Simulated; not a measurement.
Charge transition levels of N started on an O site in cubic perovskite BaZrO3

Supercell of 40 atoms (a = 8.362 Å, b = 8.362 Å, c = 8.362 Å, α = 90.00°, β = 90.00°, γ = 90.00°), the single k point (¼, ¼, ¼) without its symmetry partners, the program with PAW and plane waves, without spin–orbit coupling. Each charge state was relaxed with PBEsol; other functionals are single points on PBEsol atoms; where several starts ran, each row takes the lowest. The valence top and gap of the host come from its small cell on a dense mesh, with the band extrema sought between the mesh points, lined up by the mean potential. Energies hold the monopole and alignment terms (assumed dielectric constant 40) and put the Fermi level at the host's valence top.

PBEsol (host gap 3.17 eV):

```csv
charge,energy less that of q = 0 (eV),moment (μB),nearest atoms to the placed atom or the middle of the vacant sites (Å)
0,0.000,1.0,"Zr 2.14, Zr 2.14, Ba 2.77, Ba 2.92, O 2.93, O 2.93"
−1,0.764,0 (no spin),"Zr 2.05, Zr 2.05, Ba 2.80, Ba 2.86, Ba 2.98, O 3.00"
```

(1) Where do the PBEsol transition levels lie? A level (q/q′) is [E(q′) − E(q)]/(q − q′).

HSE06 (host gap 4.74 eV):

```
charge  energy less that of q = 0 (eV)  moment (μB)  nearest atoms to the placed atom or the middle of the vacant sites (Å)
     0                           0.000          1.0                      Zr 2.14, Zr 2.14, Ba 2.77, Ba 2.92, O 2.93, O 2.93
    −1                           1.876  0 (no spin)                     Zr 2.05, Zr 2.05, Ba 2.80, Ba 2.86, Ba 2.98, O 3.00
```

(2) Where do the HSE06 transition levels lie? A level (q/q′) is [E(q′) − E(q)]/(q − q′).

(3) By HSE06 the formation energies against the elements at the valence top are 5.70 eV (q = 0), 7.58 eV (q = −1). Which of these states is stable with the Fermi level 2.37 eV above the valence top?

Semilocal functionals tend to spread a hole or an electron that a hybrid traps, and a hybrid on PBEsol atoms lacks the distortion that traps it.

The ideal cubic host may itself distort around the defect, which enters these energies.

## Answers

(1) Among the charges computed, from the valence top: (0/−1) at 0.76 eV.

(2) Among the charges computed, from the valence top: (0/−1) at 1.88 eV.

(3) E(q) + q·E_F gives 5.70 eV (q = 0), 5.21 eV (q = −1), so q = −1 (charges beyond the list could lie lower).

Nitrogen on the oxygen site behaves as a deep acceptor with both functionals: the (0/−1) level lies low in the PBEsol gap and somewhat below the middle of the HSE06 gap. Nitrogen brings one valence electron fewer than oxygen, so the neutral centre is formally N²⁻ with a hole, in line with its moment of 1.0 μB, and capturing an electron completes the 2p shell as N³⁻. Because nitrogen is less electronegative than oxygen, its 2p states lie above the O 2p valence top, which accounts for the depth. The shortest Zr distances contract from 2.14 to 2.05 Å on electron capture, as expected for stronger attraction between Zr⁴⁺ and the more highly charged anion. The higher HSE06 level probably reflects both a lowered host valence top and a more strongly separated empty N 2p state.

Such a level argues against efficient p-type doping by isolated substitutional nitrogen. The formation energies refer to elemental nitrogen, so they do not settle how readily it would enter from a more reactive source such as ammonia.

Wall-clock times, where recorded: PBEsol single point (6 runs), 1.1 to 9.9 s each on 2 to 8 threads, plus one NVIDIA GB300 GPU for one of the runs; PBEsol relaxation (2 runs, 40 atoms), 5.9 to 10 s each on one NVIDIA GB200 GPU, with 8 threads; HSE06 single point (8 runs), 3.9 s to 14 min each on 2 to 8 threads, plus one NVIDIA GB200 or GB300 GPU for 3 of the runs. They ran on 2 to 8 threads of Arm Neoverse V2 (where recorded), plus one NVIDIA GB200 or GB300 GPU for 6 of the runs. This isn't a like-for-like benchmark. Some machines were shared, so the times are rough. The program was a development build.
